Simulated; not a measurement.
ScB3N4, ordered on the wurtzite lattice (Pm) with 8 atoms a cell (it has left that coordination), relaxed with r2SCAN. It is monoclinic, Pm (No. 6); a = 4.456 Å, b = 2.645 Å, c = 5.535 Å, β = 90.8° in the conventional setting, 8.15 Å³ an atom. B is surrounded by 3 N at 1.46–1.53 Å; B is surrounded by 3 N at 1.47 Å; B is surrounded by 4 N at 1.55–1.61 Å; Sc is surrounded by 7 N at 2.02–2.64 Å; N is surrounded by 3 B at 1.46–1.60 Å and 1 Sc at 2.29 Å; N is surrounded by 2 B at 1.47–1.55 Å and 2 Sc at 2.02 Å; N is surrounded by 3 B at 1.53–1.61 Å and 2 Sc at 2.64 Å; N is surrounded by 2 B at 1.47 Å and 2 Sc at 2.07–2.59 Å.

```yaml
crystal:
  lattice:
    - [4.45605, 0.00000, -0.03478]
    - [0.00000, 2.64528, 0.00000]
    - [-0.03694, 0.00000, 5.53458]
  atoms:
    - { symbol: B, position: [0.04375, 0.00000, 0.74057] }
    - { symbol: B, position: [0.89791, 0.50000, 0.19552] }
    - { symbol: B, position: [0.55519, 0.50000, 0.83849] }
    - { symbol: Sc, position: [0.46644, 0.00000, 0.37763] }
    - { symbol: N, position: [0.71549, 0.00000, 0.74154] }
    - { symbol: N, position: [0.57963, 0.50000, 0.11875] }
    - { symbol: N, position: [0.21640, 0.50000, 0.73433] }
    - { symbol: N, position: [0.02520, 0.00000, 0.25316] }
```

The questions ask for values computed with a PAW code on this geometry. No spin polarisation. The prototype was imposed, so other structures may be more stable.

Q: What gap does r2SCAN give, and where are the band edges?

A: The r2SCAN gap is indirect, 1.09 eV (k = (-0.146, 0, -0.464) to k = (0.237, -1/2, -0.471)), below the direct gap of 1.26 eV at B.

Q: How does the gap change from r2SCAN to HSE06 (4×6×4)?

A: With HSE06 the valence top lies at B and the conduction bottom at k = (0.237, -1/2, -0.471), 1.98 eV higher; the smallest vertical gap, at B, is 2.22 eV. The gap differs by +0.89 eV from r2SCAN's.

Q: How does the gap change from r2SCAN to PBE0 (4×6×4)?

A: PBE0 gives an indirect gap of 2.73 eV, from B to k = (0.237, -1/2, -0.471); the least direct gap is 2.97 eV at B. The gap differs by +1.64 eV from r2SCAN's.

Where an edge lies off the special points, it is a point of the mesh or the k point where a search put PBE's edge or least direct gap, reused for the other functionals, whose own edges may lie a little apart.

Coordinates of k points refer to the reciprocal vectors of the primitive cell of the runs.

The meshes of the hybrids are coarse, so their gaps aren't converged to the digits shown.

PBE's own run along the path (0.77 eV) came before the search for the edges and missed one, so it isn't listed.

Wall times with 8 atoms in the input: PBE band structure, 5 s; r2SCAN single point, 9.8 s; r2SCAN relaxation, 34 s; PBE relaxation, 63 s; PBE0 single point, 74 s; HSE06 single point, 74 s. They ran on 4 threads of Intel Xeon Platinum 8488C (Sapphire Rapids). Launch command: `dft run input.yaml --threads 4 --pin off --max-ram 6451MiB --backend cpu --events-out ev --progress --plain --runs-dir out`. This isn't a like-for-like benchmark. The hosts were shared, and the program was a development build.
